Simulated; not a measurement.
Method: DFT PBE, scalar-relativistic, plane waves, PAW. All cells share a 420 eV cutoff and Γ-centred k meshes spaced about 0.3 Å⁻¹ or finer (0.25 for metals, 2π included). No spin polarisation.

These are static total energies at zero pressure.

Two forms of Bi2Pd3Br were relaxed alike.

A.

```yaml
crystal:
  lattice:
    - [3.69236, 0.00000, 0.00000]
    - [0.00000, 3.69236, 0.00000]
    - [0.00000, 0.00000, 10.69152]
  atoms:
    - { symbol: Bi, position: [0.50000, 0.50000, 0.65787] }
    - { symbol: Bi, position: [0.50000, 0.50000, 0.34213] }
    - { symbol: Pd, position: [0.00000, 0.00000, 0.50000] }
    - { symbol: Pd, position: [0.00000, 0.00000, 0.23319] }
    - { symbol: Pd, position: [0.00000, 0.00000, 0.76681] }
    - { symbol: Br, position: [0.00000, 0.00000, 0.00000] }
```

B.

```yaml
crystal:
  lattice:
    - [3.57020, 0.00000, 0.00000]
    - [0.00000, 3.57020, 0.00000]
    - [0.00000, 0.00000, 10.06514]
  atoms:
    - { symbol: Bi, position: [0.00000, 0.00000, 0.32877] }
    - { symbol: Bi, position: [0.00000, 0.00000, 0.67123] }
    - { symbol: Pd, position: [0.50000, 0.50000, 0.18386] }
    - { symbol: Pd, position: [0.50000, 0.50000, 0.50000] }
    - { symbol: Pd, position: [0.50000, 0.50000, 0.81614] }
    - { symbol: Br, position: [0.00000, 0.00000, 0.00000] }
```

Question: Which is lower in energy, and by how much?

Answer: A is lower, by 34 meV/atom. A has space group P4/mmm (No. 123), 24.3 Å³/atom and no gap on its mesh; B has space group P4/mmm (No. 123), 21.4 Å³/atom and no gap. Counting Bi or Pd atoms around Br (for each partner element, those within 1.25 times its shortest distance or 1.15 times the sum of covalent radii, where it is the nearest in units of that sum or under 1.3; the shortest distance is added where it is long for a bond), A has Br 2 and B has Br 10 from 3.1 Å. The lower one is the more open, so pressure narrows the difference. Both come from trial cells of a structure search, whose lowest cell (Cm, 23.5 Å³/atom) lies 40 meV/atom below the lower of the two.

Spin–orbit coupling, which can matter for Bi, is left out. Trial moments fell under 0.15 μB along the way in P4/mmm; another start might hold them. With atoms moved at random, A (by 40 meV/atom) fell into a lower structure. B had no clear such test and can be a saddle point. Some structure types and database cells were kept out of the candidates from the start, so a known form may be missing.

Wall times, where recorded: PBE single point (4 runs, 6 atoms), 50 to 64 s each on one thread; PBE cell relaxation (3 runs, 6 to 12 atoms), 3.3 to 13 min each on 1 to 4 threads; PBE phonon run, 17 min on 3 threads. They ran on Intel Xeon at 2.5 GHz (Skylake/Cascade Lake). Launch command of the longest: `dft run input.yaml --threads 3 --pin off --max-ram 7680MiB --backend cpu --events-out ev --progress --plain --runs-dir out`. Each time covers all that its run computed. The hosts were shared with other jobs. The program was a development build.
